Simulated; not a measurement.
Sr3CaF8 on the sites of the fluorite structure (relaxed group Cmmm): a zone-centre phonon calculation by perturbation theory in a PAW code (PBEsol). Cell and atoms come from a relaxation with PBEsol.

The input:
```yaml
crystal:
  lattice:
    - [4.0087372696, -5.6820516301, 0.0]
    - [4.0087372696, 5.6820516301, 0.0]
    - [0.0, 0.0, 4.0168597392]
  atoms:
    - { symbol: Sr, position: [0.0, 0.5, 0.0] }
    - { symbol: F, position: [0.3805175389, 0.1365244906, 0.5] }
    - { symbol: F, position: [0.1365244906, 0.3805175389, 0.5] }
    - { symbol: Ca, position: [0.5, 0.5, 0.5] }
    - { symbol: F, position: [0.8743998472, 0.1256001528, 0.0] }
    - { symbol: F, position: [0.6186310297, 0.3813689703, 0.0] }
    - { symbol: Sr, position: [0.0, 0.0, 0.5] }
    - { symbol: F, position: [0.3813689703, 0.6186310297, 0.0] }
    - { symbol: F, position: [0.1256001528, 0.8743998472, 0.0] }
    - { symbol: Sr, position: [0.5, 0.0, 0.0] }
    - { symbol: F, position: [0.8634755094, 0.6194824611, 0.5] }
    - { symbol: F, position: [0.6194824611, 0.8634755094, 0.5] }
kpoints:
  mp_grid: { grid: [4, 4, 6] }
hamiltonian:
  xc: pbesol
scf:
  occupations: { method: fixed }
phonons:
  method: dfpt
  dielectric: true
  qpoints: [[0, 0, 0]]
  rigid_motions: translations
```

Task: It ran on 1 × NVIDIA H100 80GB HBM3 with 2 threads of AMD EPYC 7R13 Processor (Zen 3) (shared host). About how long did it take, and what peak of host memory did it reach?

Result: About 43 s, with a peak of 2.8 GiB.

Abridged output:
```
Functional definition: PBEsol
Crystal: 12 atoms, lattice volume = 182.991 Å³
Basis set: ecut = 420 eV, 3587 PW (Γ)
Bands: 60, of which v1, the nominal top of the filled ones, is band 48 counted from 1 (47 counted from 0)
Symmetry: 8 space group operations
k-points: 52 of 96 (irreducible under 1 space group operation, time reversal used)
SCF iter   1: HF=-18698.936021 eV  Δρ=1.36e-2  dr2=2.16e-1
preconditioner: auto → Resta (q_TF=auto, 2.450 Å⁻¹)  ε∞=3.2  [insulator: Δε(μ)=6.627 eV  ℏωp=25.8 eV]
SCF iter   2: HF=-18698.876130 eV  Δρ=2.78e-3  dr2=5.33e-3
SCF iter   3: HF=-18698.875302 eV  Δρ=8.55e-4  dr2=9.70e-4
SCF iter   4: HF=-18698.875477 eV  Δρ=1.97e-4  dr2=3.70e-5
SCF iter   5: HF=-18698.875540 eV  Δρ=8.61e-5  dr2=9.74e-6
SCF iter   6: HF=-18698.875936 eV  Δρ=3.34e-5  dr2=1.51e-6
SCF iter   7: HF=-18698.875937 eV  Δρ=6.40e-6  dr2=1.17e-7
SCF iter   8: HF=-18698.875937 eV  Δρ=3.61e-6  dr2=1.53e-8
SCF iter   9: HF=-18698.875937 eV  Δρ=1.16e-6  dr2=1.72e-9
SCF iter  10: HF=-18698.875937 eV  Δρ=2.76e-7  dr2=1.41e-10
SCF iter  11: HF=-18698.875937 eV  Δρ=4.38e-8  dr2=5.08e-12
SCF 1 converged in 11 iterations: F = -18698.875937 eV  dr2 = 5.08e-12
SCF converged after 11 iterations
Free energy (F): -18698.875937 eV
Fermi energy:    3.356581 eV
--- Phonons (Γ-DFPT): 18 representative perturbations + reference ---
  Γ frequencies (cm⁻¹): 0.00 0.00 0.00 94.06 95.97 102.90 105.20 137.98 138.45 141.89 169.22 182.28 196.26 196.63 199.50 209.40 225.40 234.85 244.99 245.90 249.26 249.89 252.27 256.12 258.79 265.91 280.46 290.87 291.40 291.70 292.36 292.78 301.87 314.51 317.86 359.76
  ε∞ (high-frequency dielectric tensor):
        2.298797     0.000000     0.000000
        0.000000     2.299337     0.000000
        0.000000     0.000000     2.296861
  ε⁰ (static dielectric tensor: ions relaxed, cell fixed):
        7.691898     0.000000     0.000000
        0.000000     7.756840     0.000000
        0.000000     0.000000     8.279973
  ε⁰ − ε∞ (ionic part):
        5.393101     0.000000     0.000000
        0.000000     5.457502     0.000000
        0.000000     0.000000     5.983113
  Born effective charges Z* (e; rows j = field, columns β = displacement):
    site 0:
         2.41309   -0.00345    0.00000
        -0.00356    2.44439    0.00000
         0.00000    0.00000    2.40225
    site 1:
        -1.20593   -0.00344    0.00000
        -0.00292   -1.20712    0.00000
         0.00000    0.00000   -1.20568
    site 2:
        -1.20593    0.00344    0.00000
         0.00292   -1.20712    0.00000
         0.00000    0.00000   -1.20568
    site 3:
         2.39808    0.00000    0.00000
         0.00000    2.37079    0.00000
         0.00000    0.00000    2.38304
    site 4:
        -1.21657    0.00000    0.00000
         0.00000   -1.21720    0.00000
         0.00000    0.00000   -1.21641
    site 5:
        -1.20302    0.00000    0.00000
         0.00000   -1.20126    0.00000
         0.00000    0.00000   -1.19017
    site 6:
         2.43865    0.00000    0.00000
         0.00000    2.40584    0.00000
         0.00000    0.00000    2.44835
    site 7:
        -1.20302    0.00000    0.00000
         0.00000   -1.20126    0.00000
         0.00000    0.00000   -1.19017
    site 8:
        -1.21657    0.00000    0.00000
         0.00000   -1.21720    0.00000
         0.00000    0.00000   -1.21641
    site 9:
         2.41309    0.00345    0.00000
         0.00356    2.44439    0.00000
         0.00000    0.00000    2.40225
    site 10:
        -1.20593    0.00344    0.00000
         0.00292   -1.20712    0.00000
         0.00000    0.00000   -1.20568
    site 11:
        -1.20593   -0.00344    0.00000
        -0.00292   -1.20712    0.00000
         0.00000    0.00000   -1.20568
  optical modes at Γ without the LO–TO term, one row a degenerate level:
      ω (cm⁻¹)  modes    IR ((D/Å)²/amu)
         94.06      1             0.0000
         95.97      1             0.0004
        102.90      1             0.0018
        105.20      1             0.0303
        137.98      1             0.0056
        138.45      1             0.2233
        141.89      1             0.0402
        169.22      1             0.0000
        182.28      1             0.0000
        196.26      1             2.3947
        196.63      1            15.1632
        199.50      1             7.3017
        209.40      1            12.4119
        225.40      1            12.8480
        234.85      1             1.3369
        244.99      1             5.4587
        245.90      1             6.1973
        249.26      1             0.0000
        249.89      1             0.0000
        252.27      1             0.0000
        256.12      1             0.9960
        258.79      1             0.0000
        265.91      1             0.0000
        280.46      1             0.4427
        290.87      1             0.0000
        291.40      1             0.0000
        291.70      1             0.0000
        292.36      1             0.3613
        292.78      1             0.3672
        301.87      1             0.6034
        314.51      1             0.0000
        317.86      1             0.0000
        359.76      1             0.0000
  optical modes at Γ + LO–TO along q̂ = [1.0000, 0.0000, 0.0000]:
      ω (cm⁻¹)  modes    IR ((D/Å)²/amu)
         94.06      1             0.0000
         95.98      1             0.0000
        102.90      1             0.0018
        105.20      1             0.0303
        138.00      1             0.0002
        138.45      1             0.2233
        141.89      1             0.0402
        169.22      1             0.0000
        182.28      1             0.0000
        196.26      1             2.3947
        196.63      1            15.1632
        208.42      1             0.0492
        209.40      1            12.4119
        234.85      1             1.3369
        244.99      1             5.4587
        245.90      1             6.1973
        249.26      1             0.0000
        249.89      1             0.0000
        252.27      1             0.0000
        254.14      1             0.0365
        258.79      1             0.0000
        265.91      1             0.0000
        280.46      1             0.4427
        290.39      1             0.1276
        290.87      1             0.0000
        291.40      1             0.0000
        291.70      1             0.0000
        292.78      1             0.3672
        299.41      1             0.1255
        314.51      1             0.0000
        317.86      1             0.0000
        359.76      1             0.0000
        403.65      1            21.7773
  optical modes at Γ + LO–TO along q̂ = [0.0000, 1.0000, 0.0000]:
      ω (cm⁻¹)  modes    IR ((D/Å)²/amu)
         94.06      1             0.0000
         95.97      1             0.0004
        102.91      1             0.0001
        105.20      1             0.0303
        137.98      1             0.0056
        138.45      1             0.2233
        142.02      1             0.0015
        169.22      1             0.0000
        182.28      1             0.0000
        196.63      1            15.1632
        198.12      1             0.0077
        199.50      1             7.3017
        225.40      1            12.8480
        229.86      1             0.0749
        238.31      1             0.0352
        245.90      1             6.1973
        249.26      1             0.0000
        249.89      1             0.0000
        252.27      1             0.0000
        256.12      1             0.9960
        258.79      1             0.0000
        265.91      1             0.0000
        279.13      1             0.0472
        290.87      1             0.0000
        291.40      1             0.0000
        291.70      1             0.0000
        292.36      1             0.3613
        292.78      1             0.3672
        301.87      1             0.6034
        314.51      1             0.0000
        317.86      1             0.0000
        359.76      1             0.0000
        401.66      1            21.9204
  optical modes at Γ + LO–TO along q̂ = [0.0000, 0.0000, 1.0000]:
      ω (cm⁻¹)  modes    IR ((D/Å)²/amu)
         94.06      1             0.0000
         95.97      1             0.0004
        102.90      1             0.0018
        105.36      1             0.0014
        137.98      1             0.0056
        139.16      1             0.0067
        141.89      1             0.0402
        169.22      1             0.0000
        182.28      1             0.0000
        196.26      1             2.3947
        199.50      1             7.3017
        209.40      1            12.4119
        225.40      1            12.8480
        230.53      1             0.2061
        234.85      1             1.3369
        244.99      1             5.4587
        249.26      1             0.0000
        249.89      1             0.0000
        252.27      1             0.0000
        256.12      1             0.9960
        258.79      1             0.0000
        265.91      1             0.0000
        280.46      1             0.4427
        290.87      1             0.0000
        291.17      1             0.0897
        291.40      1             0.0000
        291.70      1             0.0000
        292.36      1             0.3613
        301.87      1             0.6034
        314.51      1             0.0000
        317.86      1             0.0000
        359.76      1             0.0000
        397.80      1            21.6774
```

All optical modes at Γ are real, from 94 to 360 cm⁻¹ without the longitudinal term; this says nothing of other wave vectors. With the long-range field the highest mode reaches 404 cm⁻¹. The electronic dielectric tensor ε∞ is 2.30 in all directions. With the ions relaxed, ε⁰ is 7.7, 7.8 and 8.3 along x, y and z. Born charges, averaged over directions: Sr +2.42, F -1.22 to -1.20, Ca +2.38 e. The program notes that the ground state's band table doesn't vouch for all the bands that the response reads.

The cell comes from a prototype generator: it can be a known phase or a hypothetical one. Spin polarisation is off.
